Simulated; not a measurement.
# Ge₃N₄ — ¹⁴N nuclear quadrupole resonance

Cell: an entry of the Crystallography Open Database (COD) whose atoms were relaxed with PBE, the cell held.

```cif
data_Ge3N4
_symmetry_space_group_name_H-M 'I-43d'
_symmetry_Int_Tables_number 220
_cell_length_a 6.8652
_cell_length_b 6.8652
_cell_length_c 6.8652
_cell_angle_alpha 90.000
_cell_angle_beta 90.000
_cell_angle_gamma 90.000
loop_
_atom_site_label
_atom_site_type_symbol
_atom_site_symmetry_multiplicity
_atom_site_Wyckoff_symbol
_atom_site_fract_x
_atom_site_fract_y
_atom_site_fract_z
Ge Ge 12 b 0.3750 0.5000 0.7500
N N 16 c 0.2776 0.2776 0.2776
```

One atom of each set is listed; the run and its k-mesh use a cell of 14 atoms with edges of 5.95, 5.95, 5.95 Å.

All values are calculated (DFT, PBE, plane waves and PAW, with spin–orbit coupling, 420 eV cutoff, Γ-centred 6×6×6 k-points, Fermi–Dirac smearing 0.02 eV), not measured.

¹⁴N: I = 1, Q = 20.44 mb (year-2017 value). Static lattice, zero field.

Q: The simulated lines lie at 3.24 MHz. What are |C_Q|, η and |V_zz| at N?

A: For I = 1 the lines are ν± = (3/4)|C_Q|(1 ± η/3) and ν₀ = |C_Q|η/2. Here |C_Q| = 4.32 MHz, η = 0.00 and |V_zz| = 8.73 × 10²¹ V/m². The calculation gives V_zz negative; the lines don't show the sign. The site has 3 Ge at 1.86 Å.

An axis of threefold or higher order runs through N, so V_zz lies along it and η is zero.

The run behind this (14 atoms in its input) took 73 s on 4 threads of Arm Neoverse V1, with a peak memory of 2.4 GiB. The command was `dft run input.yaml --threads 4 --pin off --max-ram 8192MiB --backend cpu --events-out ev --progress --plain --runs-dir out`. The host was shared, and the program was a development build.
